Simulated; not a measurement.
## Computed properties of Ag₂BrCl (ordering on rocksalt)

All numbers come from a plane-wave code. (Calculated; non-magnetic; the phase may be known or hypothetical.)

The cell is Ag₂BrCl as one 4-atom ordering (R-3m) on the rocksalt lattice; cell and atoms were relaxed with r2SCAN. Cl is surrounded by 6 Ag at 2.79 Å; Br is surrounded by 6 Ag at 2.87 Å; Ag is surrounded by 3 Cl at 2.79 Å and 3 Br at 2.87 Å.

Space group R-3m:H (No. 166). a = 4.015 Å, b = 4.015 Å, c = 19.552 Å, α = 90.00°, β = 90.00°, γ = 120.00°
```
atom  site  symmetry       x       y       z
  Cl    3a       -3m  0.0000  0.0000  0.0000
  Br    3b       -3m  0.3333  0.6667  0.1667
  Ag    6c        3m  0.0000  0.0000  0.2536
```

Relaxed lattice by functional, symmetry kept:
```csv
functional,k mesh,a (Å),c (Å),volume (Å³/atom)
PBE,8×8×8,4.056,19.779,23.48
r2SCAN,6×6×6,4.015,19.552,22.75
```

Gaps on the r2SCAN cell, each the least over its mesh and the special points:
```csv
level,k mesh,gap (eV),kind,edges,least direct gap (eV),rough cost
PBE,8×8×8,0.74,direct,Γ,0.74,28 core-seconds
PBE+SOC,8×8×8,0.68,direct,Γ,0.68,2 core-minutes
r2SCAN,8×8×8,1.32,direct,Γ,1.32,50 core-seconds
```
PBE, PBE+SOC: smearing of 0.02 eV; the others have fixed occupations.
Wave cutoffs: 420 eV, 500 eV (r2SCAN).
Costs come from shared machines and give only the order; PBE's includes the band path.

r2SCAN gives a direct gap of 1.32 eV at Γ. Spin-orbit coupling changes the PBE gap by -0.06 eV, to 0.68 eV.

Spin-orbit coupling moves the least or the direct gap by up to 0.06 eV, so it is at the margin where a tenth of an eV counts. Among these functionals the gap stays direct.

Only the levels marked +SOC include spin-orbit coupling.
